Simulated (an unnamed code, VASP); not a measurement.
# Cross-check of Si (Sigma5 (310)[001] symmetric tilt boundary in Si) between VASP and the unnamed code

One calculation is typed for both programs; each brings its own data sets. How far apart do they land? Of the first pair: The structure shown is the start of the unnamed-code relaxation below; VASP solves that cell, so the two are compared at the walk's first step.

Calculated with the unnamed code; plane waves, with VASP 6.6.1 beside it; PBE.

**1. The structure**

The cell holds 44 atoms: 44 Si. Cell: a = 5.469 Å, b = 8.647 Å, c = 19.220 Å, α = 90.0°, β = 90.0°, γ = 90.0°. It derives from Si. Two grains of Si, one the mirror image of the other in the boundary plane, two boundaries a cell; of 6 trial joints (lateral shifts, openings, close atoms taken out) the lowest after a short relaxation with the MACE-MP-0b2 potential was kept (shift [0.0, 0.5] of the surface cell, opening 0.83 A, one of each pair under 1.66 A removed), then its atoms and the cell's length along the normal were relaxed with that potential. Lattice constants are starting values near those of PBE. The structure's axis is c.

**2. The unnamed code: relaxation, PBE**

The unnamed code runs on its default PAW (the set named soft_2) files.

The two programs are compared at the cell with which this relaxation starts, whose forces are those of its first step.

Contents of input.yaml:

```yaml
crystal:
  lattice:
    - [5.469, 0.0, 0.0]
    - [0.0, 8.64725, 0.0]
    - [0.0, 0.0, 19.2195]
  atoms:
    - { symbol: Si, position: [0.87502, 0.55419, 0.97919] }
    - { symbol: Si, position: [0.87498, 0.05419, 0.97919] }
    - { symbol: Si, position: [0.52187, 0.9116, 0.0253] }
    - { symbol: Si, position: [0.22813, 0.4116, 0.0253] }
    - { symbol: Si, position: [0.02099, 0.19915, 0.07284] }
    - { symbol: Si, position: [0.72901, 0.69915, 0.07284] }
    - { symbol: Si, position: [0.48358, 0.5012, 0.11834] }
    - { symbol: Si, position: [0.26642, 0.0012, 0.11834] }
    - { symbol: Si, position: [0.00062, 0.79999, 0.15996] }
    - { symbol: Si, position: [0.74938, 0.29999, 0.15996] }
    - { symbol: Si, position: [0.50283, 0.10174, 0.20903] }
    - { symbol: Si, position: [0.24717, 0.60174, 0.20903] }
    - { symbol: Si, position: [0.00284, 0.39825, 0.25087] }
    - { symbol: Si, position: [0.74716, 0.89825, 0.25087] }
    - { symbol: Si, position: [0.50061, 0.7, 0.29994] }
    - { symbol: Si, position: [0.24939, 0.2, 0.29994] }
    - { symbol: Si, position: [0.98358, 0.99879, 0.34155] }
    - { symbol: Si, position: [0.76642, 0.49879, 0.34155] }
    - { symbol: Si, position: [0.521, 0.30084, 0.38706] }
    - { symbol: Si, position: [0.229, 0.80084, 0.38706] }
    - { symbol: Si, position: [0.02188, 0.5884, 0.43459] }
    - { symbol: Si, position: [0.72812, 0.0884, 0.43459] }
    - { symbol: Si, position: [0.37501, 0.94582, 0.4807] }
    - { symbol: Si, position: [0.37499, 0.44582, 0.4807] }
    - { symbol: Si, position: [0.52227, 0.41149, 0.93321] }
    - { symbol: Si, position: [0.22773, 0.91149, 0.93321] }
    - { symbol: Si, position: [0.02167, 0.69935, 0.88598] }
    - { symbol: Si, position: [0.72833, 0.19935, 0.88598] }
    - { symbol: Si, position: [0.48417, 0.00115, 0.84053] }
    - { symbol: Si, position: [0.26583, 0.50115, 0.84053] }
    - { symbol: Si, position: [0.00043, 0.29979, 0.79947] }
    - { symbol: Si, position: [0.74957, 0.79979, 0.79947] }
    - { symbol: Si, position: [0.50349, 0.60188, 0.75058] }
    - { symbol: Si, position: [0.24651, 0.10188, 0.75058] }
    - { symbol: Si, position: [0.00349, 0.89812, 0.7093] }
    - { symbol: Si, position: [0.74651, 0.39812, 0.7093] }
    - { symbol: Si, position: [0.50043, 0.20021, 0.66041] }
    - { symbol: Si, position: [0.24957, 0.70021, 0.66041] }
    - { symbol: Si, position: [0.98417, 0.49885, 0.61936] }
    - { symbol: Si, position: [0.76583, 0.99885, 0.61936] }
    - { symbol: Si, position: [0.52167, 0.80065, 0.57391] }
    - { symbol: Si, position: [0.22833, 0.30065, 0.57391] }
    - { symbol: Si, position: [0.02227, 0.08851, 0.52668] }
    - { symbol: Si, position: [0.72773, 0.58851, 0.52668] }
kpoints:
  mp_grid: { grid: [3, 2, 1] }
hamiltonian:
  xc: pbe
scf:
  occupations: { method: fermi_dirac, width: 0.025 }
output:
  forces: true
relax:
  f_tol: 0.05
  max_steps: 120
```

Launch:

```
> dft run input.yaml --threads 4 --pin off --max-ram 8192MiB --backend cpu --events-out ev --progress --plain --runs-dir out
```

Numbers of over 12 decimals in the logs are rounded to 6 here.

The program printed:

```text
Warning: the atoms were moved onto the symmetric positions of the space group found under crystal.symmetry.tolerance 1.0e-5 (fractional; no operation is sought that the atoms, as they stand in a round, miss by more than twice it, and no atom is moved by as much as it), and the run uses the moved positions. Before a round's move an operation carried an atom to 2.11e-4 Å from where it should land, the largest such dist [...]
Engine: dft, aarch64-unknown-linux-gnu
Pseudopotentials: kind: paw
Pseudopotential: Si, paw, valence charge 4, recommended cutoff 420 eV (normal), Si.paw
Functional definition: PBE
  parameter kappa = 0.804
  parameter beta = 0.066725
  exchange = pbe_x(kappa = kappa, mu = beta*pi^2/3)
  correlation = pbe_c(beta = beta)
Crystal: 44 atoms, lattice volume = 908.925 Å³
Basis set: ecut = 420 eV, 17763 PW (Γ), exchange–correlation on 80×120×270 points (8 copies of the dense FFT grid, shifted against one another)
Bands: 132, of which v1, the nominal top of the filled ones, is band 88 counted from 1 (87 counted from 0)
Symmetry: 4 space group operations
Space group: P21/c (ITA 14), of the structure as read, at distance tolerance 9.7e-5 Å
k-points: 4 of 6
Non-local potential: Si, projectors of the file, l = 0: 2, l = 1: 2, l = 2: 2
PAW form: soft (Blöchl's): semilocal exchange-correlation on the pseudo side does not see the compensation charge
PAW one-centre angular grid: Si, 110 points (default); XC on 64 Gauss nodes
Initial density: superposition of atomic densities (neutral atoms: chi_scale 0, normalization atom), corrected by the library's trained network
Initial wavefunctions: pseudopotential atomic-orbital guess
Functional: x = pbe(κ = 0.804, μ = 0.219515), c = pbe(β = 0.066725)
[...]
SCF iter   6: F=-27972.964818 eV  HF=-27972.964818 eV  |F-HF|=1.53e-8  |Δ(HF+E_count)|=   3.52e-7  Δρ=9.61e-7  dr2=1.29e-8  ethr=5.68e-11  ⟨swp⟩=4.0  Hψ=1600  notcnv=0
SCF 2 converged in 6 iterations: F = -27972.964818 eV  dr2 = 1.29e-8
relax step   2: F+E_penalty+E_count = -27972.96481784 eV  Δ(F+E_penalty+E_count) = -7.502e-2 eV  max|allowed force component| = 5.233e-2 eV/Å  Δτ_max = 0.0417 Å  (6 SCF iters, accepted)
SCF iter   1: F=—  HF=-27972.969580 eV  |F-HF|=—  |Δ(HF+E_count)|=         —  Δρ=5.42e-4  dr2=2.34e-3  ethr=1.09e-5  ⟨swp⟩=3.5  Hψ=1152  notcnv=0  defer=150
preconditioner: auto → Resta (q_TF=auto, 2.075 Å⁻¹)  ε∞=5.5  [insulator: Δε(μ)=0.850 eV  Ē_g=7.707 eV  σ=0.025 eV  W_gap=1.00  n_scr=130 (ndim 8)  ℏωp=16.3 eV  f_vac=0.000  D(μ)=0.00/eV (n_scr^D=0)  ε∞_Penn≈5.5]
SCF iter   2: F=—  HF=-27972.969328 eV  |F-HF|=—  |Δ(HF+E_count)|=   2.51e-4  Δρ=3.01e-4  dr2=6.52e-4  ethr=1.33e-6  ⟨swp⟩=1.0  Hψ=608  notcnv=0  defer=150
SCF iter   3: F=—  HF=-27972.969282 eV  |F-HF|=—  |Δ(HF+E_count)|=   4.68e-5  Δρ=2.37e-5  dr2=4.94e-6  ethr=3.71e-7  ⟨swp⟩=2.5  Hψ=692  notcnv=0  defer=150
SCF iter   4: F=—  HF=-27972.969236 eV  |F-HF|=—  |Δ(HF+E_count)|=   4.59e-5  Δρ=3.54e-6  dr2=1.31e-7  ethr=2.81e-9  ⟨swp⟩=2.0  Hψ=730  notcnv=0  defer=150
iter 5 did not close the SCF: its close was put off for the readings that it lacked (scf_convergence_deferred on its scf_iter line)
SCF iter   5: F=-27972.969236 eV  HF=-27972.969236 eV  |F-HF|=1.24e-8  |Δ(HF+E_count)|=   9.66e-8  Δρ=1.02e-6  dr2=1.09e-8  ethr=7.45e-11  ⟨swp⟩=2.0  Hψ=617  notcnv=0  defer=150
SCF iter   6: F=-27972.969236 eV  HF=-27972.969236 eV  |F-HF|=3.42e-10  |Δ(HF+E_count)|=   1.42e-8  Δρ=1.69e-7  dr2=3.94e-10  ethr=6.17e-12  ⟨swp⟩=1.0  Hψ=1274  notcnv=0
SCF 3 converged in 6 iterations: F = -27972.969236 eV  dr2 = 3.94e-10
relax step   3: F+E_penalty+E_count = -27972.96923586 eV  Δ(F+E_penalty+E_count) = -4.418e-3 eV  max|allowed force component| = 1.334e-2 eV/Å  Δτ_max = 0.0087 Å  (6 SCF iters, accepted)
SCF converged after 6 iterations
Free energy (F): -27972.969236 eV
Harris-Foulkes:  -27972.969236 eV  (|F-HF|=3.42e-10)
Internal energy: -27972.969236 eV  (E = F + TS)
E sigma→0 (E₀):  -27972.969236 eV
Entropy (-TS):   -0.000000 eV (-0.000 meV/atom)
Fermi energy:    6.028877 eV
--- Per-component energies (eV) ---
  E_band       = 161.494726
  E_kinetic    = 1756.679907
  E_local      = -1288.628129  (includes V_loc(G=0)·N_el)
  E_nonlocal   = 1136.557863
  E_hartree    = 354.767524
  E_xc         = -2419.967344
  E_vxc        = -2045.742817  (∫ρ·V_xc dr)
  E_paw        = -22560.085948  (= ΣΔE_a)
  E_vpaw       = -106.907570  (= ΣTr[D̂ρ^β])
  E_aug_tail   = 0.000273  (compensation charges beyond the density's cutoff)
  E_ewald      = -4952.293382
  E_smearing   = -0.000000  (= −TS)
  E_closure    = -0.000000  (closes the sum)
  Σ components = -27972.969236   (vs F -27972.969236, Δ=0.00e0)
--- Forces (eV/Å), atoms counted from 1 ---
  atom   1  Si     0.00046540     0.00093235    -0.00055383
  atom   2  Si    -0.00046540     0.00093235    -0.00055383
  atom   3  Si    -0.00520037    -0.00367628     0.00785764
  atom   4  Si     0.00520037    -0.00367628     0.00785764
  atom   5  Si     0.00099402     0.00033568    -0.00332486
  atom   6  Si    -0.00099402     0.00033568    -0.00332486
  atom   7  Si    -0.01012367     0.00035295     0.00766692
  atom   8  Si     0.01012367     0.00035295     0.00766692
  atom   9  Si     0.00256890    -0.00345077     0.00461785
  atom  10  Si    -0.00256890    -0.00345077     0.00461785
  atom  11  Si    -0.00244926     0.00333287    -0.00414183
  atom  12  Si     0.00244926     0.00333287    -0.00414183
  atom  13  Si    -0.00244926    -0.00333287     0.00414183
  atom  14  Si     0.00244926    -0.00333287     0.00414183
  atom  15  Si     0.00256890     0.00345077    -0.00461785
  atom  16  Si    -0.00256890     0.00345077    -0.00461785
  atom  17  Si    -0.01012367    -0.00035295    -0.00766692
  atom  18  Si     0.01012367    -0.00035295    -0.00766692
  atom  19  Si     0.00099402    -0.00033568     0.00332486
  atom  20  Si    -0.00099402    -0.00033568     0.00332486
  atom  21  Si    -0.00520037     0.00367628    -0.00785764
  atom  22  Si     0.00520037     0.00367628    -0.00785764
  atom  23  Si     0.00046540    -0.00093235     0.00055383
  atom  24  Si    -0.00046540    -0.00093235     0.00055383
[...]
atom  37  Si     0.00097813     0.00203461     0.00475999
  atom  38  Si    -0.00097813     0.00203461     0.00475999
  atom  39  Si    -0.01333887    -0.00131441     0.00811687
  atom  40  Si     0.01333887    -0.00131441     0.00811687
  atom  41  Si    -0.00015394    -0.00074259    -0.00284800
  atom  42  Si     0.00015394    -0.00074259    -0.00284800
  atom  43  Si    -0.00468106     0.00253938     0.00745126
  atom  44  Si     0.00468106     0.00253938     0.00745126
  max |Σ_I F_I| component: 3.47e-18 eV/Å
--- Relaxed structure (3 steps of the walk, 3 accepted, 0 SCFs on fresh bases) ---
  F+E_penalty+E_count = -27972.96923586 eV   max|allowed force component| = 1.334e-2 eV/Å
  atoms:
    - { symbol: Si, position: [0.874934, 0.553290, 0.979949] }
    - { symbol: Si, position: [0.875066, 0.053290, 0.979949] }
    - { symbol: Si, position: [0.524400, 0.909689, 0.025325] }
    - { symbol: Si, position: [0.225600, 0.409689, 0.025325] }
    - { symbol: Si, position: [0.018089, 0.197652, 0.073783] }
    - { symbol: Si, position: [0.731911, 0.697652, 0.073783] }
    - { symbol: Si, position: [0.478892, 0.503347, 0.118430] }
    - { symbol: Si, position: [0.271108, 0.00334655, 0.118430] }
    - { symbol: Si, position: [0.00837031, 0.799583, 0.159141] }
    - { symbol: Si, position: [0.741630, 0.299583, 0.159141] }
    - { symbol: Si, position: [0.499978, 0.101320, 0.210823] }
    - { symbol: Si, position: [0.250022, 0.601320, 0.210823] }
    - { symbol: Si, position: [-2.1564284650547957e-5, 0.398680, 0.249068] }
    - { symbol: Si, position: [0.750022, 0.898680, 0.249068] }
    - { symbol: Si, position: [0.508370, 0.700417, 0.300750] }
    - { symbol: Si, position: [0.241630, 0.200417, 0.300750] }
    - { symbol: Si, position: [0.978892, 0.996653, 0.341461] }
    - { symbol: Si, position: [0.771108, 0.496653, 0.341461] }
    - { symbol: Si, position: [0.518089, 0.302348, 0.386108] }
    - { symbol: Si, position: [0.231911, 0.802348, 0.386108] }
    - { symbol: Si, position: [0.024400, 0.590311, 0.434566] }
    - { symbol: Si, position: [0.725600, 0.090311, 0.434566] }
    - { symbol: Si, position: [0.374934, 0.946710, 0.479941] }
    - { symbol: Si, position: [0.375066, 0.446710, 0.479941] }
[...]
- { symbol: Si, position: [0.508305, 0.200448, 0.659136] }
    - { symbol: Si, position: [0.241695, 0.700448, 0.659136] }
    - { symbol: Si, position: [0.978976, 0.496680, 0.618444] }
    - { symbol: Si, position: [0.771024, 0.996680, 0.618444] }
    - { symbol: Si, position: [0.518106, 0.802373, 0.573765] }
    - { symbol: Si, position: [0.231894, 0.302373, 0.573765] }
    - { symbol: Si, position: [0.024295, 0.090344, 0.525331] }
    - { symbol: Si, position: [0.725705, 0.590344, 0.525331] }
```

Run time: 18 s. Hardware: 4 threads of Arm Neoverse V2, shared host; peak memory 2.8 GiB.

**3. VASP: single point, PBE, start cell, pair 1**

The same cell, functional, mesh and smearing now go to VASP, with its own data sets.

Lines of VASP's logs that name or quote its potential files are left out.

Contents of INCAR:

```
SYSTEM = Si
PREC = Accurate
ENCUT = 400
EDIFF = 1E-06
NELM = 120
ISMEAR = -1
SIGMA = 0.025
LREAL = Auto
ALGO = Normal
GGA = PE
NBANDS = 120
LORBIT = 11
LWAVE = .FALSE.
LCHARG = .FALSE.
ISIF = 2
LASPH = .TRUE.
GGA_COMPAT = .FALSE.
EFERMI = MIDGAP
KPAR = 4
```

Contents of POSCAR:

```
Si
1.0
    5.4690000000      0.0000000000      0.0000000000
    0.0000000000      8.6472500000      0.0000000000
    0.0000000000      0.0000000000     19.2195000000
Si
44
Direct
    0.8750228561      0.5541877475      0.9791930071
    0.8749862863      0.0541877475      0.9791930071
    0.5218778570      0.9116019544      0.0253024272
    0.2281312854      0.4116019543      0.0253024272
    0.0210001828      0.1991558009      0.0728374828
    0.7290089596      0.6991558009      0.0728374828
    0.4835801792      0.5012055855      0.1183407477
    0.2664289632      0.0012055855      0.1183407477
    0.0006216859      0.7999971088      0.1599573350
    0.7493874565      0.2999971088      0.1599573350
    0.5028432986      0.1017462198      0.2090272900
    0.2471658438      0.6017462198      0.2090272900
    0.0028432986      0.3982566711      0.2508650069
    0.7471658438      0.8982566712      0.2508650069
    0.5006216858      0.7000057821      0.2999349619
    0.2493874565      0.2000057821      0.2999349619
    0.9835801792      0.9987973054      0.3415515492
    0.7664289632      0.4987973054      0.3415515492
    0.5210001828      0.3008470900      0.3870548141
    0.2290089596      0.8008470900      0.3870548141
    0.0218778570      0.5884009366      0.4345898697
    0.7281312854      0.0884009366      0.4345898697
    0.3750228561      0.9458151435      0.4806992898
    0.3749862863      0.4458151435      0.4806992898
    0.5222709819      0.4114920928      0.9332110617
    0.2277381605      0.9114920928      0.9332110617
    0.0216767233      0.6993523952      0.8859803845
    0.7283324191      0.1993523952      0.8859803845
    0.4841744377      0.0011506547      0.8405317516
    0.2658347047      0.5011506547      0.8405317516
    0.0004388370      0.2997918413      0.7994744921
    0.7495703054      0.7997918413      0.7994744921
    0.5034924118      0.6018821012      0.7505866438
    0.2465167306      0.1018821012      0.7505866438
    0.0034924117      0.8981207898      0.7093056531
    0.7465167306      0.3981207898      0.7093056531
    0.5004388370      0.2002110497      0.6604178048
    0.2495703053      0.7002110497      0.6604178048
    0.9841744377      0.4988522362      0.6193605453
    0.7658347047      0.9988522362      0.6193605453
    0.5216767233      0.8006504957      0.5739119124
    0.2283324191      0.3006504957      0.5739119124
    0.0222709819      0.0885107981      0.5266812352
    0.7277381605      0.5885107982      0.5266812352
```

Contents of KPOINTS:

```
Automatic mesh
0
Gamma
3 2 1
0 0 0
```

PAW data sets: Si (PBE family, release 64).

Launch:

```
> mpirun -np 8 vasp_std
```

The program printed:

```text
[banner, memory and clock lines left out]
running    8 mpi-ranks, on    1 nodes
[...]
|                                                                             |
|           W    W    AA    RRRRR   N    N  II  N    N   GGGG   !!!           |
|           W    W   A  A   R    R  NN   N  II  NN   N  G    G  !!!           |
|           W    W  A    A  R    R  N N  N  II  N N  N  G       !!!           |
|           W WW W  AAAAAA  RRRRR   N  N N  II  N  N N  G  GGG   !            |
|           WW  WW  A    A  R   R   N   NN  II  N   NN  G    G                |
|           W    W  A    A  R    R  N    N  II  N    N   GGGG   !!!           |
|                                                                             |
|     For optimal performance we recommend to set                             |
|       NCORE = 2 up to number-of-cores-per-socket                            |
|     NCORE specifies how many cores store one orbital (NPAR=cpu/NCORE).      |
|     This setting can greatly improve the performance of VASP for DFT.       |
|     The default, NCORE=1 might be grossly inefficient on modern             |
|     multi-core architectures or massively parallel machines. Do your        |
|     Unfortunately you need to use the default for GW and RPA                |
|     calculations (for HF NCORE is supported but not extensively tested      |
|     yet).                                                                   |
|                                                                             |

 LDA part: xc-table for (Slater+PW92), standard interpolation
 POSCAR, INCAR and KPOINTS ok, starting setup
[...]
entering main loop
       N       E                     dE             d eps       ncg     rms          rms(c)
DAV:   1     0.371882111003E+03    0.37188E+03   -0.56792E+04   960   0.980E+02
DAV:   2    -0.200898718200E+03   -0.57278E+03   -0.53876E+03  1144   0.162E+02
DAV:   3    -0.238785194718E+03   -0.37886E+02   -0.37187E+02  1200   0.377E+01
DAV:   4    -0.239816849096E+03   -0.10317E+01   -0.10229E+01  1192   0.742E+00
[...]
DAV:  14    -0.235943829473E+03   -0.43442E-05   -0.69628E-06  1208   0.637E-03    0.131E-02
DAV:  15    -0.235943831389E+03   -0.19155E-05   -0.24360E-06   792   0.364E-03    0.564E-03
DAV:  16    -0.235943831589E+03   -0.20015E-06   -0.12398E-06   624   0.225E-03
   1 F= -.23594383E+03 E0= -.23594383E+03  d E =-.212022E-07
```

Hardware: 8 MPI ranks of Intel Xeon Platinum 8259CL at 2.50GHz (Skylake/Cascade Lake), shared host.

OUTCAR, selected parts (step 3):

```text
  Total      -11.6777010      4.9797090     -2.2264404      0.0000000     -0.0865108      0.0000000
  in kB      -20.5844805      8.7778169     -3.9245840      0.0000000     -0.1524941      0.0000000
  external PRESSURE =      -5.2437492 kB  Pullay stress =       0.0000000 kB

 POSITION                                       TOTAL-FORCE (eV/Angst)
 -----------------------------------------------------------------------------------
      4.78550      4.79220     18.81960         0.004464      0.063223      0.045580
      4.78530      0.46857     18.81960        -0.004464      0.063223      0.045580
      2.85415      7.88285      0.48630         0.015332     -0.048500     -0.075962
      1.24765      3.55922      0.48630        -0.015332     -0.048500     -0.075962
      0.11485      1.72215      1.39990        -0.039051     -0.091930      0.045267
      3.98695      6.04577      1.39990         0.039051     -0.091930      0.045267
      2.64470      4.33405      2.27445        -0.071503      0.165229      0.044681
      1.45710      0.01042      2.27445         0.071503      0.165229      0.044681
      0.00340      6.91777      3.07430         0.080390     -0.039110     -0.113534
      4.09840      2.59415      3.07430        -0.080390     -0.039110     -0.113534
      2.75005      0.87982      4.01740        -0.005830     -0.128866      0.091686
      1.35175      5.20345      4.01740         0.005830     -0.128866      0.091686
      0.01555      3.44382      4.82150        -0.005830      0.128866     -0.091686
      4.08625      7.76745      4.82150         0.005830      0.128866     -0.091686
[...]
-----------------------------------------------------------------------------------
    total drift:                                0.000000      0.000002      0.000004

  FREE ENERGIE OF THE ION-ELECTRON SYSTEM (eV)
  ---------------------------------------------------
  free  energy   TOTEN  =      -235.9438315888 eV

  energy  without entropy=     -235.9438315676  energy(sigma->0) =     -235.94383158

[... 3 further parts left out ...]
[key lines of the parts left out:]
E-fermi :   5.5905
```

The run ends at a pressure of -0.52 GPa, with forces up to 0.19 eV/Å.

**4. Side by side**

Known differences besides the potentials themselves: the cutoff is 420 eV in the unnamed code and 400 eV in VASP (PREC = Accurate, projectors in real space). Total energies have different zeros and are not compared.

Forces on 10 of the 44 atoms, those with the largest forces and the largest differences (eV/Å; atoms numbered as in POSCAR):

| atom | unnamed code x, y, z | VASP x, y, z |
| --- | --- | --- |
| Si1 | 0.004, 0.059, 0.046 | 0.004, 0.063, 0.046 |
| Si2 | -0.004, 0.059, 0.046 | -0.004, 0.063, 0.046 |
| Si7 | -0.073, 0.162, 0.043 | -0.072, 0.165, 0.045 |
| Si8 | 0.073, 0.162, 0.043 | 0.072, 0.165, 0.045 |
| Si17 | -0.073, -0.162, -0.043 | -0.072, -0.165, -0.045 |
| Si18 | 0.073, -0.162, -0.043 | 0.072, -0.165, -0.045 |
| Si24 | -0.004, -0.059, -0.046 | -0.004, -0.063, -0.046 |
| Si29 | -0.088, 0.154, 0.006 | -0.086, 0.157, 0.005 |
| Si30 | 0.088, 0.154, 0.006 | 0.086, 0.157, 0.005 |
| Si40 | 0.088, -0.154, -0.006 | 0.086, -0.157, -0.005 |

The forces differ by 1.6 meV/Å r.m.s., which is 2.0 % of the r.m.s. force of 0.082 eV/Å (both taken over all components).

(Continued in part 2 of 3.)

[Lines on the potential files, build, host, timing and source positions are cut from VASP's logs without a mark.]

[Logs are printed without paths, hosts, clocks, repeated set-up lines and the standing remarks that a program may print on its own settings, such as how far it seeks lower states.]

[Hosts, paths, dates, database ids (printed as entryN), source tags and the programs' standing remarks are cut or masked in the printed files.]

[VASP runs that did not converge can be left out without a line of their own.]
